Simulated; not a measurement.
All numbers below come from DFT PBE, scalar-relativistic, plane waves, PAW. Settings: cutoff 420 eV, Γ-centred meshes spaced at most about 0.3 Å⁻¹, and about 0.25 Å⁻¹ or finer for metals (2π included), Gaussian smearing. Spin is collinear.

These are static total energies at zero pressure.

Task: Which of these relaxed structures of MnAl2B3 is the lowest in energy?
1.
(parallel moments up to 0.9 μB)
```xyz
12
Lattice="4.8741 -3.8385 0.0000 4.8741 3.8385 0.0000 0.0000 0.0000 2.9734" Properties=species:S:1:pos:R:3 pbc="T T T"
Al    6.4482    1.1695    2.2300
Al    6.4482   -1.1695    0.7433
Al    3.3000    1.1695    2.2300
Al    3.3000   -1.1695    0.7433
Mn    4.8741    2.7351    0.7433
Mn    4.8741   -2.7351    2.2300
B     8.1882    0.4543    0.7433
B     8.1882   -0.4543    2.2300
B     4.8741    0.4799    0.7433
B     4.8741   -0.4799    2.2300
B     1.5600   -0.4543    2.2300
B     1.5600    0.4543    0.7433
```

2.
(parallel moments up to 2.0 μB)
```xyz
12
Lattice="2.9553 0.0000 0.0000 -1.4776 2.5594 0.0000 0.0000 0.0000 15.8064" Properties=species:S:1:pos:R:3 pbc="T T T"
Al    0.0000    0.0000   14.1419
Al    0.0000    0.0000    1.6646
Al    1.4776    0.8531    9.0574
Al    0.0000    1.7062    6.7490
Mn    0.0000    0.0000   11.0536
Mn    0.0000    0.0000    4.7528
B     1.4776    0.8531   12.5253
B     0.0000    1.7062   12.5226
B     0.0000    1.7062    3.2811
B     1.4776    0.8531    3.2838
B     0.0000    1.7062    0.0012
B     1.4776    0.8531   15.8053
```

Result: 2. The other, cell 1, lies 32 meV/atom higher. Forms: cell 2 P-3m1; cell 1 Cmcm. Counting B atoms around Al and Mn (those within 1.25 times the shortest such distance or 1.15 times the sum of covalent radii, 1.27 where that leaves under three; a plus sign parts nearer from farther groups; the shortest distance is added where it exceeds 1.18 times the sum of covalent radii; a slash parts the counts of unlike sites): cell 2 has Mn 6, Al 1+3 from 3.5 Å/12; cell 1 has Mn 7, Al 7. Cell 2 holds B–B nets (shortest 1.71 Å); cell 1 holds B–B chains (shortest 1.74 Å). Both come from invented guesses. The lowest form computed isn't among them: it has space group P-3m1 (No. 164), 10.3 Å³/atom and lies 15 meV/atom below the best shown.

Another magnetic order may lie lower. Cells relaxed within their symmetry can be saddle points. Some candidate types were left out of the draw beforehand, so a known form may be missing.
